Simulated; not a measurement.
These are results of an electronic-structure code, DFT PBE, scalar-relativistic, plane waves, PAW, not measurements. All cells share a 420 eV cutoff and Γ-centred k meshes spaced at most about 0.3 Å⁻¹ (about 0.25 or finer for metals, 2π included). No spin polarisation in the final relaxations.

Temperature and zero-point effects are left out.

Two forms of TiW₂N₃ were relaxed alike.

A.

```xyz
6
Lattice="2.8787 0.0000 0.0000 -1.4394 2.4930 0.0000 0.0000 0.0000 8.4728" Properties=species:S:1:pos:R:3 pbc="T T T"
Ti    0.0000    1.6620    4.2364
W     0.0000    1.6620    1.4363
W     0.0000    1.6620    7.0365
N     0.0000    0.0000    0.0000
N     0.0000    0.0000    2.7915
N     0.0000    0.0000    5.6813
```

B.

```xyz
6
Lattice="4.9744 0.0000 0.0000 -2.4872 4.3080 0.0000 0.0000 0.0000 2.8144" Properties=species:S:1:pos:R:3 pbc="T T T"
Ti    0.0000    0.0000    1.4072
W     2.4872    1.4360    1.4072
W     0.0000    2.8720    1.4072
N     3.3208    0.0000    0.0000
N     0.8268    1.4321    0.0000
N    -1.6604    2.8759    0.0000
```

Question: Which arrangement of the elements on these sites is preferred, and by what margin?

Answer: B is lower, by 61 meV/atom. The two share one framework of sites and differ in which element sits where. A has Ti and W ordered on tungsten carbide sites, space group P-6m2 (No. 187), 10.1 Å³/atom and no gap on its mesh; B has Ti and W ordered on tungsten carbide sites, space group P-62m (No. 189), 10.1 Å³/atom and no gap. Counting N atoms around Ti and W (those within 1.25 times the shortest such distance or 1.15 times the sum of covalent radii), A and B both have Ti 6, W 6. In A, Ti has 6 N at 2.20 Å, 2 W at 2.80 Å and 6 Ti at 2.88 Å; W is surrounded by 6 N at 2.14–2.20 Å, 1 Ti at 2.80 Å and 7 W at 2.87–2.88 Å; N on a site of symmetry -6m2 is surrounded by 6 W at 2.20 Å; 1 more site not described. In B, Ti has 6 N at 2.17 Å, 2 Ti at 2.81 Å and 6 W at 2.87 Å; around W lie 6 N at 2.18 Å, 5 W at 2.81–2.87 Å and 3 Ti at 2.87 Å; N is surrounded by 2 Ti at 2.17 Å and 4 W at 2.18 Å. Both come from invented guesses.

Spin–orbit coupling, which can matter for W, is left out. Cells relaxed within their symmetry can be saddle points.

Run times: of two of the runs behind this (PBE cell relaxation; inputs of 6 atoms), the shorter took 2 min of wall time and the longer 3.2 min, on one thread of Arm Neoverse V2. Launch command: `dft run input.yaml --threads 1 --pin off --max-ram 2560MiB --backend cpu --events-out ev --progress --plain --runs-dir out`. The hosts were shared with other jobs. The program was a development build.
